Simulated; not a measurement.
HgTe: rattling a relaxed structure

The structure comes from a generated guess, relaxed at this level; another structure or a mixture of phases may lie lower.

The calculation used DFT PBE+D3(BJ), scalar-relativistic, plane waves, PAW. Settings: cutoff 420 eV, Γ-centred mesh 10×10×10 on the computed 4-atom cell, Gaussian smearing of 0.10 eV; no spin polarisation.

The cell below (4 atoms, space group P4/nmm (No. 129)) is relaxed within its symmetry.

```xyz
4
Lattice="4.7602 0.0000 0.0000 0.0000 4.7602 0.0000 0.0000 0.0000 5.0691" Properties=species:S:1:pos:R:3 pbc="T T T"
Hg    0.0000    0.0000    0.0000
Hg    2.3801    2.3801    0.0000
Te    0.0000    2.3801    1.7411
Te    2.3801    0.0000    3.3281
```

For the test a repeat of it with 8 atoms (edges 4.76, 5.07, 9.52 Å) was strained at random (σ = 1.5 % a component), the atoms were moved at random (σ = 0.10 Å), and all was relaxed again on a coarse 4×4×2 mesh (in the run’s order of axes) with 0.20 eV smearing, with no symmetry imposed.

Spin–orbit coupling, which can matter for Hg and Te, is left out.

Task: What happens?

Result: It returns, within 2 meV/atom of the unmoved cell on that mesh and with the same symmetry when read at 0.1 Å (P-1 at 0.01 Å, so small strains and shifts remain). So it is stable against the distortions that fit this cell and that this random move excites. Modes that don't fit the cell aren't tested.

Wall time of the runs, where recorded: PBE+D3(BJ) single point (8 atoms), 19 s; PBE+D3(BJ) cell relaxation (2 runs, 4 to 8 atoms), 84 s to 3.9 min each. They ran on one thread of Arm Neoverse V1. Launch command: `dft run input.yaml --threads 1 --pin off --max-ram 3072MiB --backend cpu --events-out ev --progress --plain --runs-dir out`. This isn't a like-for-like benchmark. The hosts were shared, and the program was a development build.
